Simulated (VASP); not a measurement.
# Lattice of SiNi across functionals and dispersion corrections

Wanted: equilibrium cells of SiNi at many levels, with their cost. The levels: LDA, PBEsol, r2SCAN, r2SCAN + rVV10, SCAN, vdW-DF-cx, BLYP + D3(BJ) and rev-vdW-DF2. The start is a computed cell from the Materials Project.

Main program and level: VASP 6.6.1; LDA, DFT+U (Ni d 4 eV), spin-polarised from a ferromagnetic start; plane waves and PAW (Si, Ni), in the first sound run; inputs show where later runs differ.

## (1) The starting structure

Symmetry: Pmmn, No. 59, orthorhombic system. Conventional cell: a = 2.943 Å, b = 3.280 Å, c = 4.677 Å, α = 90.00°, β = 90.00°, γ = 90.00°. Nearest to Si lie 6 Ni at 2.34 to 2.37 Å. Nearest to Ni lie 6 Si at 2.34 to 2.37 Å. Farther neighbours are not listed.

## (2) Magnetic order: ferromagnetic

The properties of a magnet depend on its order, so a few collinear patterns are compared first on the cell as listed, beginning with all moments parallel. LDA, the lowest rung, knows the local density alone. A Hubbard U penalises fractional filling of the localised shell, which semilocal functionals favour.

Input file INCAR:

```
SYSTEM = SiNi
PREC = Accurate
ENCUT = 400
EDIFF = 1E-06
NELM = 100
ISMEAR = -1
SIGMA = 0.05
LREAL = .FALSE.
ALGO = Normal
GGA = CA
NBANDS = 24
ISPIN = 2
MAGMOM = 0 0 1 1
LDAU = .TRUE.
LDAUTYPE = 2
LDAUL = -1 2
LDAUU = 0 4
LDAUJ = 0 0
LDAUPRINT = 1
LASPH = .TRUE.
LMAXMIX = 4
LORBIT = 11
LWAVE = .FALSE.
LCHARG = .FALSE.
KPAR = 8
ISIF = 2
```

Input file POSCAR:

```
SiNi
1.0
    2.9427706600      0.0000000000      0.0000000000
    0.0000000000      3.2803255400      0.0000000000
    0.0000000000      0.0000000000      4.6774467600
Si Ni
2 2
Direct
    0.0000000000      0.0000000000      0.1568568400
    0.5000000000      0.5000000000      0.8431431600
    0.0000000000      0.0000000000      0.6575044100
    0.5000000000      0.5000000000      0.3424955900
```

Input file KPOINTS:

```
Automatic mesh
0
Gamma
8 7 5
0 0 0
```

Potentials, in the order of the species: Si and Ni (PBE family, release 64).

Started as:

```
> mpirun -np 8 vasp_std
```

Log:

```text
[banner, memory and clock lines left out]
running    8 mpi-ranks, on    1 nodes
 distrk:  each k-point on    1 cores,    8 groups
 distr:  one band on    1 cores,    1 groups

 POSCAR found type information on POSCAR SiNi
 POSCAR found :  2 types and       4 ions
|                                                                             |
|           W    W    AA    RRRRR   N    N  II  N    N   GGGG   !!!           |
|           W    W   A  A   R    R  NN   N  II  NN   N  G    G  !!!           |
|           W    W  A    A  R    R  N N  N  II  N N  N  G       !!!           |
|           W WW W  AAAAAA  RRRRR   N  N N  II  N  N N  G  GGG   !            |
|           WW  WW  A    A  R   R   N   NN  II  N   NN  G    G                |
|           W    W  A    A  R    R  N    N  II  N    N   GGGG   !!!           |
|                                                                             |
|     For optimal performance we recommend to set                             |
|       NCORE = 2 up to number-of-cores-per-socket                            |
|     NCORE specifies how many cores store one orbital (NPAR=cpu/NCORE).      |
|     This setting can greatly improve the performance of VASP for DFT.       |
|     The default, NCORE=1 might be grossly inefficient on modern             |
|     multi-core architectures or massively parallel machines. Do your        |
|     Unfortunately you need to use the default for GW and RPA                |
|     calculations (for HF NCORE is supported but not extensively tested      |
|     yet).                                                                   |
|                                                                             |

|                                                                             |
|               ----> ADVICE to this user running VASP <----                  |
|                                                                             |
|     You enforced a specific xc type in the INCAR file but a different       |
|     [... a line on the potential file left out ...]
|     I HOPE YOU KNOW WHAT YOU ARE DOING!                                     |
|                                                                             |

 LDA part: xc-table for (Slater(with rela. corr.)+CA(PZ))
 , standard interpolation
 POSCAR, INCAR and KPOINTS ok, starting setup
 FFT: planning ... GRIDC
 FFT: planning ... GRID_SOFT
 FFT: planning ... GRID
 WAVECAR not read
 entering main loop
       N       E                     dE             d eps       ncg     rms          rms(c)
DAV:   1     0.126425180280E+03    0.12643E+03   -0.10288E+04  5792   0.115E+03
DAV:   2    -0.166248543829E+02   -0.14305E+03   -0.13342E+03  5984   0.241E+02
DAV:   3    -0.241020076682E+02   -0.74772E+01   -0.73679E+01  7176   0.676E+01
DAV:   4    -0.242225291567E+02   -0.12052E+00   -0.12046E+00  6440   0.792E+00
DAV:   5    -0.242256348117E+02   -0.31057E-02   -0.31055E-02  7280   0.130E+00    0.181E+01
DAV:   6    -0.264758837434E+02   -0.22502E+01   -0.27297E+01  6896   0.985E+01    0.163E+01
DAV:   7    -0.225950113447E+02    0.38809E+01   -0.11207E+01  6984   0.645E+01    0.326E+00
DAV:   8    -0.225969484156E+02   -0.19371E-02   -0.48124E-01  7128   0.499E+00    0.184E+00
DAV:   9    -0.225803568864E+02    0.16592E-01   -0.55238E-02  7744   0.354E+00    0.483E-01
DAV:  10    -0.225810569584E+02   -0.70007E-03   -0.35066E-03  7352   0.457E-01    0.276E-01
DAV:  11    -0.225812688382E+02   -0.21188E-03   -0.41297E-04  7416   0.205E-01    0.123E-01
DAV:  12    -0.225813378429E+02   -0.69005E-04   -0.11331E-04  8704   0.125E-01    0.331E-02
DAV:  13    -0.225813432949E+02   -0.54520E-05   -0.21158E-05  6928   0.409E-02    0.131E-02
DAV:  14    -0.225813427472E+02    0.54770E-06   -0.86947E-07  4056   0.132E-02
   1 F= -.22581343E+02 E0= -.22577606E+02  d E =-.747284E-02  mag=     0.0000
```

Elapsed: 14 s, on 8 MPI ranks of Intel Xeon Platinum 8259CL at 2.50GHz (Skylake/Cascade Lake), shared host; peak memory 1.5 GiB; 87 s of CPU time.

The logs omit lines about the potential files and the build; timing stands in the text.

From OUTCAR (step 2):

```text
ion  position               nearest neighbor table
   1  0.000  0.000  0.157-   3 2.34   3 2.34   4 2.37   4 2.37   4 2.37   4 2.37   2 2.65   2 2.65
                             2 2.65   2 2.65
   2  0.500  0.500  0.843-   4 2.34   4 2.34   3 2.37   3 2.37   3 2.37   3 2.37   1 2.65   1 2.65
                             1 2.65   1 2.65
   3  0.000  0.000  0.658-   1 2.34   1 2.34   2 2.37   2 2.37   2 2.37   2 2.37   4 2.65   4 2.65
                             4 2.65   4 2.65
   4  0.500  0.500  0.342-   2 2.34   2 2.34   1 2.37   1 2.37   1 2.37   1 2.37   3 2.65   3 2.65
                             3 2.65   3 2.65

  LATTYP: Found a simple orthorhombic cell.
 ALAT       =     2.9427706600
 B/A-ratio  =     1.1147064855
 C/A-ratio  =     1.5894703667

 Subroutine GETGRP returns: Found  8 space group operations
 (whereof  4 operations were pure point group operations)

The static configuration has the point symmetry C_2v.
 The point group associated with its full space group is D_2h.

 Found     60 irreducible k-points:

   k-points           NKPTS =     60   k-points in BZ     NKDIM =     60   number of bands    NBANDS=     24

   dimension x,y,z NGX =    20 NGY =   24 NGZ =   32
   dimension x,y,z NGXF=    40 NGYF=   48 NGZF=   64

   ENCUT  =  400.0 eV  29.40 Ry    5.42 a.u.   4.80  5.35  7.63*2*pi/ulx,y,z

   NELECT =      28.0000    total number of electrons

 k-points in reciprocal lattice and weights: Automatic mesh
   0.00000000  0.00000000  0.00000000       0.004
   0.12500000  0.00000000  0.00000000       0.007
   0.25000000  0.00000000  0.00000000       0.007
   0.37500000  0.00000000  0.00000000       0.007
   0.50000000  0.00000000  0.00000000       0.004
   0.00000000  0.14285714  0.00000000       0.007
   0.12500000  0.14285714  0.00000000       0.014
   0.25000000  0.14285714  0.00000000       0.014
   0.37500000  0.14285714  0.00000000       0.014
[...]
0.37500000  0.42857143  0.40000000       0.029
   0.50000000  0.42857143  0.40000000       0.014

atom =   3  type =  2  l = 2

 onsite density matrix

spin component  1

  0.8332  0.0000  0.0000  0.0000  0.0000
  0.0000  0.8608  0.0000  0.0000  0.0000
  0.0000  0.0000  0.8732  0.0000  0.0017
  0.0000  0.0000  0.0000  0.8769  0.0000
  0.0000  0.0000  0.0017  0.0000  0.9297

spin component  2

 occupancies and eigenvectors

  o =  0.8332  v =  1.0000  0.0000  0.0000  0.0000  0.0000  0.0000  0.0000  0.0000  0.0000  0.0000      0.0000  0.0000  0.0000  0.0000  0.0000  0.0000  0.0000  0.0000  0.0000  0.0000
  o =  0.8332  v =  0.0000  0.0000  0.0000  0.0000  0.0000  1.0000  0.0000  0.0000  0.0000  0.0000      0.0000  0.0000  0.0000  0.0000  0.0000  0.0000  0.0000  0.0000  0.0000  0.0000
  o =  0.8608  v =  0.0000  0.0000  0.0000  0.0000  0.0000  0.0000  1.0000  0.0000  0.0000  0.0000      0.0000  0.0000  0.0000  0.0000  0.0000  0.0000  0.0000  0.0000  0.0000  0.0000
  o =  0.8608  v =  0.0000  1.0000  0.0000  0.0000  0.0000  0.0000  0.0000  0.0000  0.0000  0.0000      0.0000  0.0000  0.0000  0.0000  0.0000  0.0000  0.0000  0.0000  0.0000  0.0000
  o =  0.8731  v =  0.0000  0.0000 -0.9996  0.0000  0.0292  0.0000  0.0000  0.0000  0.0000  0.0000      0.0000  0.0000  0.0000  0.0000  0.0000  0.0000  0.0000  0.0000  0.0000  0.0000
  o =  0.8731  v =  0.0000  0.0000  0.0000  0.0000  0.0000  0.0000  0.0000  0.9996 -0.0000 -0.0292      0.0000  0.0000  0.0000  0.0000  0.0000  0.0000  0.0000  0.0000  0.0000  0.0000
  o =  0.8769  v =  0.0000  0.0000  0.0000  0.0000  0.0000  0.0000  0.0000  0.0000  1.0000  0.0000      0.0000  0.0000  0.0000  0.0000  0.0000  0.0000  0.0000  0.0000  0.0000  0.0000
  o =  0.8769  v =  0.0000  0.0000  0.0000 -1.0000  0.0000  0.0000  0.0000  0.0000  0.0000  0.0000      0.0000  0.0000  0.0000  0.0000  0.0000  0.0000  0.0000  0.0000  0.0000  0.0000
  o =  0.9297  v =  0.0000  0.0000 -0.0292  0.0000 -0.9996  0.0000  0.0000  0.0000  0.0000  0.0000      0.0000  0.0000  0.0000  0.0000  0.0000  0.0000  0.0000  0.0000  0.0000  0.0000
  o =  0.9297  v =  0.0000  0.0000  0.0000  0.0000  0.0000  0.0000  0.0000  0.0292 -0.0000  0.9996      0.0000  0.0000  0.0000  0.0000  0.0000  0.0000  0.0000  0.0000  0.0000  0.0000

atom =   4  type =  2  l = 2

 onsite density matrix

spin component  1

spin component  2

 occupancies and eigenvectors

  o =  0.8332  v =  1.0000  0.0000  0.0000  0.0000  0.0000  0.0000  0.0000  0.0000  0.0000  0.0000      0.0000  0.0000  0.0000  0.0000  0.0000  0.0000  0.0000  0.0000  0.0000  0.0000
  o =  0.8332  v =  0.0000  0.0000  0.0000  0.0000  0.0000  1.0000  0.0000  0.0000  0.0000  0.0000      0.0000  0.0000  0.0000  0.0000  0.0000  0.0000  0.0000  0.0000  0.0000  0.0000
  o =  0.8608  v =  0.0000  0.0000  0.0000  0.0000  0.0000  0.0000  1.0000  0.0000  0.0000  0.0000      0.0000  0.0000  0.0000  0.0000  0.0000  0.0000  0.0000  0.0000  0.0000  0.0000
  o =  0.8608  v =  0.0000  1.0000  0.0000  0.0000  0.0000  0.0000  0.0000  0.0000  0.0000  0.0000      0.0000  0.0000  0.0000  0.0000  0.0000  0.0000  0.0000  0.0000  0.0000  0.0000
  o =  0.8731  v =  0.0000  0.0000  0.9996  0.0000 -0.0292  0.0000  0.0000  0.0000  0.0000  0.0000      0.0000  0.0000  0.0000  0.0000  0.0000  0.0000  0.0000  0.0000  0.0000  0.0000
  o =  0.8731  v =  0.0000  0.0000  0.0000  0.0000  0.0000  0.0000  0.0000  0.9996  0.0000 -0.0292      0.0000  0.0000  0.0000  0.0000  0.0000  0.0000  0.0000  0.0000  0.0000  0.0000
  o =  0.8769  v =  0.0000  0.0000  0.0000  0.0000  0.0000  0.0000  0.0000 -0.0000  1.0000 -0.0000      0.0000  0.0000  0.0000  0.0000  0.0000  0.0000  0.0000  0.0000  0.0000  0.0000
  o =  0.8769  v =  0.0000  0.0000 -0.0000  1.0000 -0.0000  0.0000  0.0000  0.0000  0.0000  0.0000      0.0000  0.0000  0.0000  0.0000  0.0000  0.0000  0.0000  0.0000  0.0000  0.0000
  o =  0.9297  v =  0.0000  0.0000  0.0292  0.0000  0.9996  0.0000  0.0000  0.0000  0.0000  0.0000      0.0000  0.0000  0.0000  0.0000  0.0000  0.0000  0.0000  0.0000  0.0000  0.0000
  o =  0.9297  v =  0.0000  0.0000  0.0000  0.0000  0.0000  0.0000  0.0000  0.0292  0.0000  0.9996      0.0000  0.0000  0.0000  0.0000  0.0000  0.0000  0.0000  0.0000  0.0000  0.0000

 average (electrostatic) potential at core
       1 -78.3247       2 -78.3247       3 -79.2757       4 -79.2757

 E-fermi :  11.0483

 spin component 1
 k-point     1 :       0.0000    0.0000    0.0000
  band No.  band energies     occupation
    ...
     10       8.1406      1.00000
     11       8.3649      1.00000
     12       8.7825      1.00000
     13       8.7917      1.00000
     14       9.9458      1.00000
     15      12.5647      0.00000
     16      13.9002      0.00000
     17      16.4436      0.00000
     18      16.7529      0.00000
     19      18.4979      0.00000
    ...

 k-point     2 :       0.1250    0.0000    0.0000
  band No.  band energies     occupation
    ...
     10       8.3013      1.00000
     11       8.3247      1.00000
     12       8.4033      1.00000
     13       8.7635      1.00000
     14      10.5961      0.99988
     15      11.0554      0.46461
     16      14.0993      0.00000
     17      16.6474      0.00000
     18      17.0334      0.00000
     19      17.8814      0.00000
    ...

 k-point     3 :       0.2500    0.0000    0.0000
  band No.  band energies     occupation
    ...
     10       7.9752      1.00000
     11       8.2883      1.00000
     12       8.4706      1.00000
     13       8.8274      1.00000
     14       9.7527      1.00000
     15      11.7321      0.00000
     16      14.5716      0.00000
     17      14.9037      0.00000
     18      15.9662      0.00000
     19      17.0461      0.00000
    ...

 k-point     4 :       0.3750    0.0000    0.0000
  band No.  band energies     occupation
    ...
     10       8.0642      1.00000
     11       8.2279      1.00000
     12       8.4110      1.00000
     13       8.9386      1.00000
     14       9.3266      1.00000
     15      13.0777      0.00000
     16      13.3709      0.00000
     17      13.7266      0.00000
     18      15.9097      0.00000
     19      16.3419      0.00000
    ...

 k-point     5 :       0.5000    0.0000    0.0000
  band No.  band energies     occupation
    ...
     10       8.1699      1.00000
     11       8.3833      1.00000
     12       8.3833      1.00000
     13       8.9932      1.00000
     14       8.9932      1.00000
     15      12.9053      0.00000
     16      12.9053      0.00000
     17      14.6505      0.00000
     18      14.6505      0.00000
     19      17.3451      0.00000
    ...

 k-point     6 :       0.0000    0.1429    0.0000
  band No.  band energies     occupation
    ...
     10       8.1804      1.00000
     11       8.4747      1.00000
     12       8.6168      1.00000
     13       8.7109      1.00000
     14       9.2655      1.00000
     15      12.9835      0.00000
     16      15.1478      0.00000
     17      15.2223      0.00000
     18      16.9691      0.00000
     19      17.0867      0.00000
    ...

  Total       -2.9978420     -2.9598492     -3.3733370      0.0000000      0.0000000      0.0000000
  in kB     -106.3743945   -105.0262739   -119.6983317      0.0000000      0.0000000      0.0000000
  external PRESSURE =    -110.3663334 kB  Pullay stress =       0.0000000 kB

  energy-cutoff  :      400.00
  volume of cell :       45.15
      direct lattice vectors                 reciprocal lattice vectors
     2.942770660  0.000000000  0.000000000     0.339815812  0.000000000  0.000000000
     0.000000000  3.280325540  0.000000000     0.000000000  0.304847793  0.000000000
     0.000000000  0.000000000  4.677446760     0.000000000  0.000000000  0.213791851

 POSITION                                       TOTAL-FORCE (eV/Angst)
 -----------------------------------------------------------------------------------
      0.00000      0.00000      0.73369         0.000000      0.000000      0.489417
      1.47139      1.64016      3.94376         0.000000      0.000000     -0.489417
      0.00000      0.00000      3.07544         0.000000      0.000000      0.024863
      1.47139      1.64016      1.60200         0.000000      0.000000     -0.024863
 -----------------------------------------------------------------------------------
    total drift:                               -0.000000      0.000000      0.000000

  FREE ENERGIE OF THE ION-ELECTRON SYSTEM (eV)
  ---------------------------------------------------
  free  energy   TOTEN  =       -22.5813427472 eV

  energy  without entropy=      -22.5738699060  energy(sigma->0) =      -22.57760633

 total charge
# of ion       s       p       d       tot
------------------------------------------
    1        0.750   0.849   0.000   1.599
    2        0.750   0.849   0.000   1.599
    3        0.472   0.595   8.710   9.777
    4        0.472   0.595   8.710   9.777
--------------------------------------------------
tot          2.443   2.889  17.420  22.752

 magnetization (x)
# of ion       s       p       d       tot
------------------------------------------
    1        0.000   0.000   0.000   0.000
    2        0.000   0.000   0.000   0.000
    3       -0.000  -0.000   0.000   0.000
    4       -0.000  -0.000   0.000   0.000
--------------------------------------------------
tot         -0.000   0.000   0.000   0.000

[... 6 further parts left out ...]
```

The k-mesh is coarse for a metal. A U on the itinerant d states of such a compound is hard to justify; it moves the bands at the Fermi level. The PAW data sets were made with PBE, though LDA sets exist; this is a small mismatch. At this level the cell is under a tension of 11.0 GPa, so at these settings it is away from equilibrium.

This step gave:

| Quantity | Value |
| --- | --- |
| SCF cycles | 14 |
| electrons | 28 |
| bands | 24 |
| irreducible k-points | 60 |
| symmetry operations | 8 |
| free energy (TOTEN) | -22.58 eV |
| energy at zero smearing | -22.58 eV |
| Fermi energy | 11.05 eV |
| pressure | -11.04 GPa |
| metallic | yes |

The spin moment in the PAW sphere vanishes on all atoms.

Force by atom:

```tsv
atom	x (eV/Å)	y (eV/Å)	z (eV/Å)	size
Si1	0.000	0.000	0.489	0.489
Si2	0.000	0.000	-0.489	0.489
Ni3	0.000	0.000	0.025	0.025
Ni4	0.000	0.000	-0.025	0.025
```

The moments fall under 0.1 μB, and the mesh shows no gap.

(Continued in part 2 of 8.)

[Lines on the potential files, build, host, timing and source positions are cut from VASP's logs without a mark.]

[Logs are printed without paths, hosts, clocks, repeated set-up lines and the standing remarks that a program may print on its own settings, such as how far it seeks lower states.]

[Hosts, paths, dates, database ids (printed as entryN), source tags and the programs' standing remarks are cut or masked in the printed files.]

[A measured line is paired with the nearest computed mode of its activity, which favours agreement.]

[In band tables of VASP the shares of atoms and orbitals are scaled to a sum of 1 inside the atoms' spheres.]
